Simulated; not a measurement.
## Competing defect configurations in diamond Si, charge 0

Calculated with an electronic-structure code (density functional theory, PAW, plane waves); no spin–orbit coupling unless a column names it. Supercell Si64C, charge 0, a = 10.866 Å, b = 10.866 Å, c = 10.866 Å, α = 90.00°, β = 90.00°, γ = 90.00°, the single k point (¼, ¼, ¼) without its symmetry partners. All starts hold the same atoms, so total energies compare directly. Each was relaxed with PBEsol in a fixed cell; other functionals are single points on PBEsol atoms.

Starts (places in fractions of the cell):
- start 1: an added C started as a split pair with a Si atom at (0.500, 0.500, 0.500)
- start 2: C started in the widest void at (0.375, 0.375, 0.375)
- start 3: C started at a second open point at (0.812, 0.562, 0.562)
- start 4: C started midway between two neighbours at (0.562, 0.562, 0.562)

Which start is likely to end lowest, and by about how much?

PBEsol: start 2, start 3 (one structure), by 0.09 eV over the next; r²SCAN: start 2, start 3 (one structure), by 0.57 eV over the next of those run; HSE06: start 2, start 3 (one structure), by 0.12 eV over the next.

```
  start  PBEsol energy above the lowest (eV)  r²SCAN energy above the lowest (eV)  HSE06 energy above the lowest (eV)  moment (μB; PBEsol, HSE06)        nearest atoms at the end (Å)
start 1                                 0.16                                 0.57                                0.47                 0 (no spin)  Si 1.89, Si 1.94, Si 1.96, Si 1.96
start 2                                 0.00                                 0.00                                0.00                 0 (no spin)  Si 1.75, Si 1.81, Si 1.81, Si 3.22
start 3                                 0.00                                    –                                0.00                 0 (no spin)  Si 1.75, Si 1.81, Si 1.81, Si 3.22
start 4                                 0.09                                    –                                0.12                 0 (no spin)  Si 1.75, Si 1.80, Si 1.85, Si 3.09
```

The functionals agree on the lowest. By HSE06 the Boltzmann weight of the second against the lowest is about 0.3 at 1000 K, before site counts and vibrations. In start 2, start 3 an atom moved over 1.2 Å, so the end is another structure than the start's name says. All ends ran without spin; a pair of light atoms that share a site can have a triplet below.

Nearest atoms count from the first placed atom, else from the first vacant site. Each end is a point of small forces, not tested as a minimum, and a lower structure may exist that no start reached.

Wall times with 65 atoms in the input: r2SCAN single point (2 runs), 14 to 35 s each on 2 to 7 threads, plus one NVIDIA H100 GPU for one of the runs; PBEsol relaxation (4 runs), 22 s to 3 min each on 2 to 7 threads, plus one NVIDIA H100 GPU for 3 of the runs; HSE06 single point (4 runs), 36 s to 3.9 min each on 2 to 7 threads, plus one NVIDIA H100 GPU for 3 of the runs. They ran on 2 to 7 threads of AMD EPYC 7R13 or Arm Neoverse V2, plus one NVIDIA H100 GPU for 7 of the runs. Launch command of the longest: `dft run in.yaml --threads 7 --pin off --max-ram 26600MiB --runs-dir r --events-out ev --progress --plain`. The times give a sense of scale, and aren't a controlled comparison. The hosts were shared, and the program was a development build.
